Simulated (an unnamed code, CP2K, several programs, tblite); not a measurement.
Energy against volume for CdSiN2, ordered on the wurtzite lattice (Pmn2_1) with 8 atoms a cell (it has left that coordination), at fixed shape and fractional coordinates, computed by several methods (PBE and r2SCAN, where shown, with plane waves in the unnamed code); the cell shown is that of r2SCAN. With free coordinates or axes held, a curve is too stiff, and on another method's shape its minimum isn't the method's own volume. Space group Pmn2_1 (No. 31), orthorhombic; a = 3.080 Å, b = 6.434 Å, c = 4.782 Å in the conventional setting, 11.85 Å³ an atom. Around Cd lie 5 N at 2.24–2.54 Å; around Si lie 4 N at 1.66–1.84 Å; around N lie 1 Si at 1.66 Å and 4 Cd at 2.24–2.54 Å; around N lie 3 Si at 1.78–1.84 Å and 1 Cd at 2.49 Å. The calculation is spin-unpolarised, and the structure need not be a phase that has been made. Energies count from each curve's lowest point; fits are third-order Birch-Murnaghan.

```
CELL_PARAMETERS angstrom
3.08037 0.00000 0.00000
0.00000 6.43418 0.00000
0.00000 0.00000 4.78213
ATOMIC_POSITIONS crystal
Cd 0.00000 0.10050 0.02900
Si 0.50000 0.59341 0.01281
Cd 0.50000 0.89950 0.52900
Si 0.00000 0.40659 0.51281
N 0.00000 0.15084 0.55640
N 0.50000 0.52295 0.65179
N 0.50000 0.84916 0.05640
N 0.00000 0.47705 0.15179
```

PBE, on the shape of its own relaxed cell:
```tsv
V (Å³/atom)	E (meV/atom)
11.446	26.48
11.811	6.20
12.177	0.00
12.542	5.66
12.907	21.45
```
V₀ = 12.17 Å³ an atom and B₀ = 174 GPa.

**Question.** r2SCAN, on the shape of its own relaxed cell, gives

| V (Å³/atom) | E (meV/atom) |
| --- | --- |
| 11.137 | 28.87 |
| 11.492 | 6.82 |
| 11.847 | 0.00 |
| 12.203 | 6.16 |
| 12.558 | 23.37 |

What equilibrium volume and bulk modulus follow?

**Answer.** V₀ = 11.85 Å³ an atom and B₀ = 195 GPa.

PBE/DZVP (CP2K), on the shape of the cell shown:
```
V (Å³/atom)  E (meV/atom)
     10.426        190.99
     11.137         60.89
     11.847          3.74
     12.558          0.00
     13.269         34.72
```
V₀ = 12.26 Å³ an atom and B₀ = 171 GPa.

light PBE (260 eV, its own mesh), on the shape of the cell shown:

| V (Å³/atom) | E (meV/atom) |
| --- | --- |
| 10.900 | 102.65 |
| 11.374 | 49.75 |
| 11.847 | 0.00 |
| 12.321 | 31.27 |
| 12.795 | 23.43 |
| 13.269 | 57.12 |

The points scatter about a smooth fit, as a low cutoff and a light mesh can make them, so no fit is quoted.

**Question.** GFN2-xTB (tblite), on the shape of the cell shown, as a cluster of 96 atoms at the zone centre, gives
```csv
V (Å³/atom),E (meV/atom)
10.426,15.87
11.137,0.00
11.847,27.60
12.558,84.31
13.269,160.16
```
What equilibrium volume and bulk modulus follow?

**Answer.** V₀ = 11.00 Å³ an atom and B₀ = 162 GPa.

Wall time of the runs, where recorded: PBE single point in the unnamed code (11 runs, 8 atoms), 1 to 7.5 s each on 2 threads; r2SCAN single point in the unnamed code (5 runs, 8 atoms), 15 to 17 s each on 2 threads. They ran on Arm Neoverse V2. The times give a sense of scale, and aren't a controlled comparison. The hosts were shared, and the unnamed code was a development build.
